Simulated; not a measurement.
## Ru2Pt: from a trial structure to a relaxed crystal

Level of theory: DFT PBE, scalar-relativistic, plane waves, PAW. Cutoff 420 eV, Γ-centred k mesh, Gaussian smearing, no spin polarisation in the final step.

Ru2Pt was placed on the sites of a reported ThCu2 cell (P6/mmm, No. 191), with Pt in place of Th, Ru in place of Cu, at a guessed volume.

```
CELL_PARAMETERS angstrom
3.87996 0.00000 0.00000
-1.93998 3.36014 0.00000
0.00000 0.00000 3.06312
ATOMIC_POSITIONS crystal
Ru 0.33333 0.66667 0.50000
Ru 0.66667 0.33333 0.50000
Pt 0.00000 0.00000 0.00000
```

Cell and atoms relax at zero pressure; the relaxation can't lower the symmetry of the start. After a coarse first stage the cell is made exact in the group found at 0.06 Å.

Energies over the elements count from the elements' standard structures at the same level, with no empirical corrections.

Task: What does it relax into?

Result: It keeps P6/mmm (No. 191). Conventional cell: a = 4.349 Å, c = 2.696 Å. Ru is coordinated by 3 Ru at 2.51 Å, 2 Ru at 2.70 Å and 6 Pt at 2.85 Å; around Pt lie 2 Pt at 2.70 Å and 12 Ru at 2.85 Å.

```cif
data_structure
_symmetry_space_group_name_H-M 'P6/mmm'
_symmetry_Int_Tables_number 191
_cell_length_a 4.3488
_cell_length_b 4.3488
_cell_length_c 2.6965
_cell_angle_alpha 90.000
_cell_angle_beta 90.000
_cell_angle_gamma 120.000
_cell_volume 44.16
loop_
_atom_site_label
_atom_site_type_symbol
_atom_site_symmetry_multiplicity
_atom_site_Wyckoff_symbol
_atom_site_fract_x
_atom_site_fract_y
_atom_site_fract_z
_atom_site_occupancy
Ru1 Ru 2 d 0.33333 0.66667 0.50000 1
Pt1 Pt 1 a 0.00000 0.00000 0.00000 1
```

Task: What are its volume, energy, density and gap?

Result: The volume per atom is 14.72 Å³. The density is 14.94 g/cm³ and the energy over the elements is 0.27 eV/atom. The gap on the 12×12×18 mesh is 0 eV (a metal).

The final run used a 12×12×18 mesh on its 3-atom cell and 0.10 eV smearing. For metals, differences of a few meV/atom aren't resolved. Spin–orbit coupling is left out. Symmetry constrained the relaxation, so the result can be a saddle point. The steps took roughly 90 core-seconds in all.

Cost: 3 runs of about 1.5 core-minutes in all, on Arm Neoverse V1 (shared hosts).